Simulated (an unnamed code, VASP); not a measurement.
## Si (Sigma5 (310)[001] symmetric tilt boundary in Si): VASP beside the unnamed code

One calculation is typed for both programs; each brings its own data sets. How far apart do they land? The cell is taken from a series of runs on this material, whose earlier steps may have relaxed, scaled, displaced or heated it; both programs get it as it stands. Other levels of theory on this material are compared in a session of their own.

Method: plane waves, with VASP 6.6.1 beside it; PBEsol, in the unnamed code.

### 1. The starting structure

The cell holds 44 atoms: 44 Si. Cell: a = 5.469 Å, b = 8.647 Å, c = 19.220 Å, α = 90.0°, β = 90.0°, γ = 90.0°. It derives from Si. Two grains of Si, one the mirror image of the other in the boundary plane, two boundaries a cell; of 6 trial joints (lateral shifts, openings, close atoms taken out) the lowest after a short relaxation with the MACE-MP-0b2 potential was kept (shift [0.0, 0.5] of the surface cell, opening 0.83 A, one of each pair under 1.66 A removed), then its atoms and the cell's length along the normal were relaxed with that potential. Lattice constants are starting values near those of PBE. The structure's axis is c.

### 2. The unnamed code: single point, PBEsol

The unnamed code runs on its default PAW (the set named soft_2) files.

A single point takes one fixed geometry, so differences don't come from the geometry; what else differs is listed under the comparison.

Contents of input.yaml:

```yaml
crystal:
  lattice:
    - [5.469, 0.0, 0.0]
    - [0.0, 8.64725, 0.0]
    - [0.0, 0.0, 19.2195]
  atoms:
    - { symbol: Si, position: [0.87493, 0.55329, 0.97995] }
    - { symbol: Si, position: [0.87507, 0.05329, 0.97995] }
    - { symbol: Si, position: [0.5244, 0.90969, 0.02532] }
    - { symbol: Si, position: [0.2256, 0.40969, 0.02532] }
    - { symbol: Si, position: [0.01809, 0.19765, 0.07378] }
    - { symbol: Si, position: [0.73191, 0.69765, 0.07378] }
    - { symbol: Si, position: [0.47889, 0.50335, 0.11843] }
    - { symbol: Si, position: [0.27111, 0.00335, 0.11843] }
    - { symbol: Si, position: [0.00837, 0.79958, 0.15914] }
    - { symbol: Si, position: [0.74163, 0.29958, 0.15914] }
    - { symbol: Si, position: [0.49998, 0.10132, 0.21082] }
    - { symbol: Si, position: [0.25002, 0.60132, 0.21082] }
    - { symbol: Si, position: [0.99998, 0.39868, 0.24907] }
    - { symbol: Si, position: [0.75002, 0.89868, 0.24907] }
    - { symbol: Si, position: [0.50837, 0.70042, 0.30075] }
    - { symbol: Si, position: [0.24163, 0.20042, 0.30075] }
    - { symbol: Si, position: [0.97889, 0.99665, 0.34146] }
    - { symbol: Si, position: [0.77111, 0.49665, 0.34146] }
    - { symbol: Si, position: [0.51809, 0.30235, 0.38611] }
    - { symbol: Si, position: [0.23191, 0.80235, 0.38611] }
    - { symbol: Si, position: [0.0244, 0.59031, 0.43457] }
    - { symbol: Si, position: [0.7256, 0.09031, 0.43457] }
    - { symbol: Si, position: [0.37493, 0.94671, 0.47994] }
    - { symbol: Si, position: [0.37507, 0.44671, 0.47994] }
    - { symbol: Si, position: [0.5243, 0.40966, 0.93456] }
    - { symbol: Si, position: [0.2257, 0.90966, 0.93456] }
    - { symbol: Si, position: [0.01811, 0.69763, 0.88613] }
    - { symbol: Si, position: [0.73189, 0.19763, 0.88613] }
    - { symbol: Si, position: [0.47898, 0.00332, 0.84145] }
    - { symbol: Si, position: [0.27102, 0.50332, 0.84145] }
    - { symbol: Si, position: [0.00831, 0.29955, 0.80075] }
    - { symbol: Si, position: [0.74169, 0.79955, 0.80075] }
    - { symbol: Si, position: [0.50003, 0.60134, 0.74907] }
    - { symbol: Si, position: [0.24997, 0.10134, 0.74907] }
    - { symbol: Si, position: [3.0e-05, 0.89866, 0.71082] }
    - { symbol: Si, position: [0.74997, 0.39866, 0.71082] }
    - { symbol: Si, position: [0.50831, 0.20045, 0.65914] }
    - { symbol: Si, position: [0.24169, 0.70045, 0.65914] }
    - { symbol: Si, position: [0.97898, 0.49668, 0.61844] }
    - { symbol: Si, position: [0.77102, 0.99668, 0.61844] }
    - { symbol: Si, position: [0.51811, 0.80237, 0.57377] }
    - { symbol: Si, position: [0.23189, 0.30237, 0.57377] }
    - { symbol: Si, position: [0.0243, 0.09034, 0.52533] }
    - { symbol: Si, position: [0.7257, 0.59034, 0.52533] }
kpoints:
  mp_grid: { grid: [5, 3, 2] }
hamiltonian:
  xc: pbesol
scf:
  occupations: { method: fermi_dirac, width: 0.025 }
output:
  forces: true
```

The run is started by

```sh
$ dft run input.yaml --threads 4 --pin off --max-ram 8192MiB --backend cpu --events-out ev --progress --plain --runs-dir out
```

Numbers of over 12 decimals in the logs are rounded to 6 here.

The log of the run:

```text
Warning: the atoms were moved onto the symmetric positions of the space group found under crystal.symmetry.tolerance 1.0e-5 (fractional; no operation is sought that the atoms, as they stand in a round, miss by more than twice it, and no atom is moved by as much as it), and the run uses the moved positions. Before a round's move an operation carried an atom to 1.75e-4 Å from where it should land, the largest such dist [...]
Engine: dft, aarch64-unknown-linux-gnu
Pseudopotentials: kind: paw
Pseudopotential: Si, paw, valence charge 4, recommended cutoff 420 eV (normal), Si.paw
Functional definition: PBEsol
  exchange = pbesol_x
  correlation = pbesol_c
Crystal: 44 atoms, lattice volume = 908.925 Å³
Basis set: ecut = 420 eV, 17763 PW (Γ), exchange–correlation on 80×120×270 points (8 copies of the dense FFT grid, shifted against one another)
Bands: 132, of which v1, the nominal top of the filled ones, is band 88 counted from 1 (87 counted from 0)
Symmetry: 4 space group operations
Space group: P21/c (ITA 14), of the structure as read, at distance tolerance 9.7e-5 Å
k-points: 12 of 30
Non-local potential: Si, projectors of the file, l = 0: 2, l = 1: 2, l = 2: 2
PAW form: soft (Blöchl's): semilocal exchange-correlation on the pseudo side does not see the compensation charge
PAW frozen core: Si, regenerated for the run's functional, and the local potential with it (the file was generated under x = pbe(κ = 0.804, μ = 0.219515), c = pbe(β = 0.066725))
PAW one-centre angular grid: Si, 110 points (default); XC on 64 Gauss nodes
Initial density: superposition of atomic densities (neutral atoms: chi_scale 0, normalization atom), corrected by the library's trained network
Initial wavefunctions: pseudopotential atomic-orbital guess
Functional: x = pbesol(κ = 0.804, μ = 0.123457), c = pbesol(β = 0.046)
SCF iter   1: F=—  HF=-27343.052604 eV  |F-HF|=—  |Δ(HF+E_count)|=         —  Δρ=3.16e-3  dr2=1.18e-1  ethr=1.77e-3  ⟨swp⟩=6.5  Hψ=7703  notcnv=0  defer=181
preconditioner: auto → Resta (q_TF=auto, 2.075 Å⁻¹)  ε∞=5.6  [insulator: Δε(μ)=0.672 eV  Ē_g=7.644 eV  σ=0.025 eV  W_gap=1.00  n_scr=130 (ndim 8)  ℏωp=16.3 eV  f_vac=0.000  D(μ)=0.00/eV (n_scr^D=0)  ε∞_Penn≈5.6]
SCF iter   2: F=—  HF=-27343.037182 eV  |F-HF|=—  |Δ(HF+E_count)|=   1.54e-2  Δρ=1.75e-3  dr2=3.79e-2  ethr=6.68e-5  ⟨swp⟩=1.5  Hψ=1872  notcnv=0  defer=362
SCF iter   3: F=—  HF=-27343.029534 eV  |F-HF|=—  |Δ(HF+E_count)|=   7.65e-3  Δρ=2.17e-4  dr2=6.49e-4  ethr=2.15e-5  ⟨swp⟩=3.0  Hψ=2462  notcnv=0  defer=29
automatic band count: iteration 3 solves 102 bands in place of 132: the levels show a gap, and the empty bands left out lie too high to hold charge; the band table lists the bands solved (type scf.n_extra_bands for more)
SCF iter   4: F=—  HF=-27343.029804 eV  |F-HF|=—  |Δ(HF+E_count)|=   2.69e-4  Δρ=4.84e-5  dr2=1.70e-5  ethr=3.69e-7  ⟨swp⟩=2.8  Hψ=2362  notcnv=0  defer=29
SCF iter   5: F=—  HF=-27343.029665 eV  |F-HF|=—  |Δ(HF+E_count)|=   1.39e-4  Δρ=9.76e-6  dr2=7.77e-7  ethr=9.63e-9  ⟨swp⟩=2.1  Hψ=2219  notcnv=0  defer=29
SCF iter   6: F=-27343.029667 eV  HF=-27343.029666 eV  |F-HF|=3.12e-8  |Δ(HF+E_count)|=   1.37e-6  Δρ=1.38e-6  dr2=2.68e-8  ethr=5.68e-11  ⟨swp⟩=5.0  Hψ=4577  notcnv=0
SCF 1 converged in 6 iterations: F = -27343.029667 eV  dr2 = 2.68e-8
  greatest PAW one-centre occupation: 0.639 electrons in one spin orbital (limit 2), on the Si atom at site 17 (counted from 0), in its partial waves of l = 0
SCF converged after 6 iterations
Free energy (F): -27343.029667 eV
Harris-Foulkes:  -27343.029666 eV  (|F-HF|=3.12e-8)
Internal energy: -27343.029666 eV  (E = F + TS)
E sigma→0 (E₀):  -27343.029666 eV
Entropy (-TS):   -0.000000 eV (-0.000 meV/atom)
Fermi energy:    5.857777 eV
--- Per-component energies (eV) ---
  E_band       = 148.992805
  E_kinetic    = 1750.465528
  E_local      = -1283.139913  (includes V_loc(G=0)·N_el)
  E_nonlocal   = 1138.513669
  E_hartree    = 348.216067
  E_xc         = -2395.929191
  E_vxc        = -2047.635327  (∫ρ·V_xc dr)
  E_paw        = -21950.252978  (= ΣΔE_a)
  E_vpaw       = -105.644500  (= ΣTr[D̂ρ^β])
  E_aug_tail   = 0.000269  (compensation charges beyond the density's cutoff)
  E_ewald      = -4952.291788
  E_core_change = 1.388669  (= ΣΔE_core)
  E_smearing   = -0.000000  (= −TS)
  E_closure    = 0.000000  (closes the sum)
  Σ components = -27343.029667   (vs F -27343.029667, Δ=0.00e0)
--- Forces (eV/Å), atoms counted from 1 ---
  atom   1  Si     0.00100841    -0.03548049    -0.00136064
  atom   2  Si    -0.00100841    -0.03548049    -0.00136064
  atom   3  Si     0.00599320     0.00310332     0.00015768
  atom   4  Si    -0.00599320     0.00310332     0.00015768
  atom   5  Si     0.00828187     0.00182369     0.00452170
  atom   6  Si    -0.00828187     0.00182369     0.00452170
  atom   7  Si    -0.00757095    -0.00173505    -0.00307636
  atom   8  Si     0.00757095    -0.00173505    -0.00307636
  atom   9  Si     0.01028317     0.00571444     0.00380939
  atom  10  Si    -0.01028317     0.00571444     0.00380939
  atom  11  Si    -0.00800276     0.00370623     0.01894762
  atom  12  Si     0.00800276     0.00370623     0.01894762
  atom  13  Si    -0.00800276    -0.00370623    -0.01894762
  atom  14  Si     0.00800276    -0.00370623    -0.01894762
  atom  15  Si     0.01028317    -0.00571444    -0.00380939
  atom  16  Si    -0.01028317    -0.00571444    -0.00380939
  atom  17  Si    -0.00757095     0.00173505     0.00307636
  atom  18  Si     0.00757095     0.00173505     0.00307636
  atom  19  Si     0.00828187    -0.00182369    -0.00452170
  atom  20  Si    -0.00828187    -0.00182369    -0.00452170
  atom  21  Si     0.00599320    -0.00310332    -0.00015768
  atom  22  Si    -0.00599320    -0.00310332    -0.00015768
  atom  23  Si     0.00100841     0.03548049     0.00136064
  atom  24  Si    -0.00100841     0.03548049     0.00136064
[...]
atom  37  Si     0.00854069    -0.00692972     0.00310512
  atom  38  Si    -0.00854069    -0.00692972     0.00310512
  atom  39  Si    -0.01131531     0.00013310    -0.00099769
  atom  40  Si     0.01131531     0.00013310    -0.00099769
  atom  41  Si     0.00622971    -0.00151000     0.00429664
  atom  42  Si    -0.00622971    -0.00151000     0.00429664
  atom  43  Si     0.00634009    -0.00413507    -0.00092236
  atom  44  Si    -0.00634009    -0.00413507    -0.00092236
  max |Σ_I F_I| component: 8.67e-18 eV/Å
```

Elapsed: 18 s, on 4 threads of Arm Neoverse V2, shared host; peak memory 3.4 GiB.

In the SCF lines HF is the Harris–Foulkes energy and dr2 the Hartree energy of the density residual, in eV; the loop may stop once dr2 is under the threshold and the program's other checks hold. Hψ counts applications of the Hamiltonian.

### 3. VASP: single point, PBEsol

The same cell, functional, mesh and smearing now go to VASP, with its own data sets.

Lines of VASP's logs that name or quote its potential files are left out.

Contents of INCAR:

```
SYSTEM = Si
PREC = Accurate
ENCUT = 400
EDIFF = 1E-06
NELM = 120
ISMEAR = -1
SIGMA = 0.025
LREAL = Auto
ALGO = Normal
GGA = PS
NBANDS = 120
LORBIT = 11
LWAVE = .FALSE.
LCHARG = .FALSE.
ISIF = 2
LASPH = .TRUE.
GGA_COMPAT = .FALSE.
EFERMI = MIDGAP
KPAR = 8
```

Contents of POSCAR:

```
Si
1.0
    5.4690000000      0.0000000000      0.0000000000
    0.0000000000      8.6472500000      0.0000000000
    0.0000000000      0.0000000000     19.2195000000
Si
44
Direct
    0.8749300000      0.5532900000      0.9799500000
    0.8750700000      0.0532900000      0.9799500000
    0.5244000000      0.9096900000      0.0253200000
    0.2256000000      0.4096900000      0.0253200000
    0.0180900000      0.1976500000      0.0737800000
    0.7319100000      0.6976500000      0.0737800000
    0.4788900000      0.5033500000      0.1184300000
    0.2711100000      0.0033500000      0.1184300000
    0.0083700000      0.7995800000      0.1591400000
    0.7416300000      0.2995800000      0.1591400000
    0.4999800000      0.1013200000      0.2108200000
    0.2500200000      0.6013200000      0.2108200000
    0.9999800000      0.3986800000      0.2490700000
    0.7500200000      0.8986800000      0.2490700000
    0.5083700000      0.7004200000      0.3007500000
    0.2416300000      0.2004200000      0.3007500000
    0.9788900000      0.9966500000      0.3414600000
    0.7711100000      0.4966500000      0.3414600000
    0.5180900000      0.3023500000      0.3861100000
    0.2319100000      0.8023500000      0.3861100000
    0.0244000000      0.5903100000      0.4345700000
    0.7256000000      0.0903100000      0.4345700000
    0.3749300000      0.9467100000      0.4799400000
    0.3750700000      0.4467100000      0.4799400000
    0.5243000000      0.4096600000      0.9345600000
    0.2257000000      0.9096600000      0.9345600000
    0.0181100000      0.6976300000      0.8861250000
    0.7318900000      0.1976300000      0.8861250000
    0.4789800000      0.0033200000      0.8414500000
    0.2710200000      0.5033200000      0.8414500000
    0.0083100000      0.2995500000      0.8007500000
    0.7416900000      0.7995500000      0.8007500000
    0.5000300000      0.6013400000      0.7490700000
    0.2499700000      0.1013400000      0.7490700000
    0.0000300000      0.8986600000      0.7108200000
    0.7499700000      0.3986600000      0.7108200000
    0.5083100000      0.2004500000      0.6591400000
    0.2416900000      0.7004500000      0.6591400000
    0.9789800000      0.4966800000      0.6184400000
    0.7710200000      0.9966800000      0.6184400000
    0.5181100000      0.8023700000      0.5737650000
    0.2318900000      0.3023700000      0.5737650000
    0.0243000000      0.0903400000      0.5253300000
    0.7257000000      0.5903400000      0.5253300000
```

Contents of KPOINTS:

```
Automatic mesh
0
Gamma
5 3 2
0 0 0
```

The projector-augmented-wave data sets are Si (PBE family, release 64).

The run is started by

```sh
$ mpirun -np 8 vasp_std
```

The log of the run:

```text
[banner, memory and clock lines left out]
running    8 mpi-ranks, on    1 nodes
[...]
|                                                                             |
|           W    W    AA    RRRRR   N    N  II  N    N   GGGG   !!!           |
|           W    W   A  A   R    R  NN   N  II  NN   N  G    G  !!!           |
|           W    W  A    A  R    R  N N  N  II  N N  N  G       !!!           |
|           W WW W  AAAAAA  RRRRR   N  N N  II  N  N N  G  GGG   !            |
|           WW  WW  A    A  R   R   N   NN  II  N   NN  G    G                |
|           W    W  A    A  R    R  N    N  II  N    N   GGGG   !!!           |
|                                                                             |
|     For optimal performance we recommend to set                             |
|       NCORE = 2 up to number-of-cores-per-socket                            |
|     NCORE specifies how many cores store one orbital (NPAR=cpu/NCORE).      |
|     This setting can greatly improve the performance of VASP for DFT.       |
[...]
|                                                                             |
|     You enforced a specific xc type in the INCAR file but a different       |
|     [... a line on the potential file left out ...]
|     I HOPE YOU KNOW WHAT YOU ARE DOING!                                     |
|                                                                             |

 LDA part: xc-table for (Slater+PW92), standard interpolation
 POSCAR, INCAR and KPOINTS ok, starting setup
[...]
entering main loop
       N       E                     dE             d eps       ncg     rms          rms(c)
DAV:   1     0.353299852603E+03    0.35330E+03   -0.56802E+04  2880   0.981E+02
DAV:   2    -0.216608700521E+03   -0.56991E+03   -0.53703E+03  3448   0.161E+02
DAV:   3    -0.254066170594E+03   -0.37457E+02   -0.36829E+02  3592   0.373E+01
DAV:   4    -0.254962445600E+03   -0.89628E+00   -0.88924E+00  3544   0.701E+00
[...]
DAV:  14    -0.250247448134E+03   -0.39525E-05   -0.97474E-06  3504   0.701E-03    0.247E-02
DAV:  15    -0.250247446590E+03    0.15442E-05   -0.49741E-06  2984   0.530E-03    0.741E-03
DAV:  16    -0.250247446386E+03    0.20401E-06   -0.11229E-06  1808   0.214E-03
   1 F= -.25024745E+03 E0= -.25024745E+03  d E =-.162876E-06
```

Parts of OUTCAR (step 3):

```text
  Total      -21.6027576     -4.6354004    -12.4849454      0.0000000      0.0173558      0.0000000
  in kB      -38.0795452     -8.1708984    -22.0074237      0.0000000      0.0305933      0.0000000
  external PRESSURE =     -22.7526224 kB  Pullay stress =       0.0000000 kB

 POSITION                                       TOTAL-FORCE (eV/Angst)
 -----------------------------------------------------------------------------------
      4.78499      4.78444     18.83415         0.001039     -0.038491     -0.001364
      4.78576      0.46081     18.83415        -0.001039     -0.038491     -0.001364
      2.86794      7.86632      0.48664         0.006727      0.003192      0.000250
      1.23381      3.54269      0.48664        -0.006727      0.003192      0.000250
      0.09893      1.70913      1.41801         0.005030      0.005241      0.008811
      4.00282      6.03275      1.41801        -0.005030      0.005241      0.008811
      2.61905      4.35259      2.27617        -0.006276     -0.002562     -0.004412
      1.48270      0.02897      2.27617         0.006276     -0.002562     -0.004412
      0.04578      6.91417      3.05859         0.010613      0.005636      0.002691
      4.05597      2.59054      3.05859        -0.010613      0.005636      0.002691
      2.73439      0.87614      4.05185        -0.008042      0.003396      0.020280
      1.36736      5.19976      4.05185         0.008042      0.003396      0.020280
      5.46889      3.44749      4.78700        -0.008042     -0.003396     -0.020280
      4.10186      7.77111      4.78700         0.008042     -0.003396     -0.020280
[...]
-----------------------------------------------------------------------------------
    total drift:                               -0.000000      0.000000      0.000000

  FREE ENERGIE OF THE ION-ELECTRON SYSTEM (eV)
  ---------------------------------------------------
  free  energy   TOTEN  =      -250.2474463860 eV

  energy  without entropy=     -250.2474462232  energy(sigma->0) =     -250.24744630

[... 3 further parts left out ...]
[key lines of the parts left out:]
E-fermi :   5.4755
```

The run ends at a pressure of -2.28 GPa, with forces up to 0.039 eV/Å.

### 4. Comparison

Known differences besides the potentials themselves: the cutoff is 420 eV in the unnamed code and 400 eV in VASP (PREC = Accurate, projectors in real space); the unnamed code makes its cores anew for this functional, VASP keeps those of its PBE data sets. Total energies have different zeros and are not compared.

Compared:

```
              quantity  unnamed  VASP  difference
gap on the k mesh (eV)   0.670  0.666      +0.004
```

The largest component of a force difference here is 4 meV/Å. A gap on the mesh is an upper bound, since the band edges may lie between its points.

### 5. Outcome

```json
{
  "difference in gap on the k mesh (single point, PBEsol)": "0.0039 eV"
}
```

The difference in gap on the k mesh is 0.0039 eV (single point, PBEsol), within the 0.08 eV picked in this series as the mark of a large difference. 4 further pairs of this series are not shown here. Such differences can come from data sets, numerical settings and the points named under the comparisons, not from the functional's error against experiment.

[Lines on the potential files, build, host, timing and source positions are cut from VASP's logs without a mark.]

[Logs are printed without paths, hosts, clocks, repeated set-up lines and the standing remarks that a program may print on its own settings, such as how far it seeks lower states.]

[Hosts, paths, dates, database ids (printed as entryN), source tags and the programs' standing remarks are cut or masked in the printed files.]

[VASP runs that did not converge can be left out without a line of their own.]
